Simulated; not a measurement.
# NaSbO₃: how the result moves with the method

System: NaSbO3 in a typed cell, space group R-3, 10 atoms, 12.92 Å³ an atom.

Lattice vectors (Å):
```
 2.6505  1.5303  5.3107
-2.6505  1.5303  5.3107
 0.0000 -3.0605  5.3107
```

```
atom       x       y  z (fractional)
 Na1  0.6391  0.6391          0.6391
 Na2  0.3609  0.3609          0.3609
 Sb3  0.8390  0.8390          0.8390
 Sb4  0.1610  0.1610          0.1610
  O5  0.8099  0.0413          0.4402
  O6  0.4402  0.8099          0.0413
  O7  0.0413  0.4402          0.8099
  O8  0.1901  0.9587          0.5598
  O9  0.5598  0.1901          0.9587
 O10  0.9587  0.5598          0.1901
```

Calculated by all-electron LAPW (development build of 0.2): PBE, scalar-relativistic, point nuclei, basis target 0.25 meV an atom. Sampling: 4×4×4 Γ-centred k-points, Fermi–Dirac smearing of 0.01 eV. No spin polarisation. The k mesh is on the coarse side. Atoms are numbered as listed.

Forces (eV/Å): Na1 (0.000, 0.000, -0.025); Na2 (0.000, 0.000, 0.025); Sb3 (0.000, 0.000, 0.057); Sb4 (0.000, 0.000, -0.057); O5 (-0.410, -0.079, -0.820); O6 (0.273, -0.315, -0.820); O7 (0.137, 0.394, -0.820); O8 (0.410, 0.079, 0.820); O9 (-0.273, 0.315, 0.820); O10 (-0.137, -0.394, 0.820).

Stress tensor (GPa, compression positive), pressure 8.35 GPa:
```
8.23 0.00 0.00
0.00 8.23 0.00
0.00 0.00 8.60
```

Problem. The same cell and mesh with no relativity and a basis target of 0.025 meV: how does the result move from the first run?

Solution. The pressure goes from 8.35 to 7.26 GPa (-1.09), and the forces change by 0.160 eV/Å (r.m.s. over the atoms).

Forces (eV/Å): Na1 (0.000, 0.000, -0.020); Na2 (0.000, 0.000, 0.020); Sb3 (0.000, 0.000, -0.003); Sb4 (0.000, 0.000, 0.003); O5 (-0.329, -0.065, -0.634); O6 (0.220, -0.252, -0.634); O7 (0.108, 0.317, -0.634); O8 (0.329, 0.065, 0.634); O9 (-0.220, 0.252, 0.634); O10 (-0.108, -0.317, 0.634).

Problem. The same cell and mesh with Dirac core shells (Sb 2p 3d 3p) and a basis target of 0.025 meV: how does the result move from the first run?

Solution. The pressure goes from 8.35 to 8.36 GPa (+0.007), and the forces stay within 0.001 eV/Å.

Timing: 3 timed runs behind this (PBE single point; inputs of 10 atoms) needed 93 s to 3.3 min of wall time each, on one thread (processor not recorded). Launch command: `dft run in.yaml --backend cpu --pin off --plain --threads 1 --events-out e.ndjson --runs-dir o`. The hosts were shared, so the times are rough.
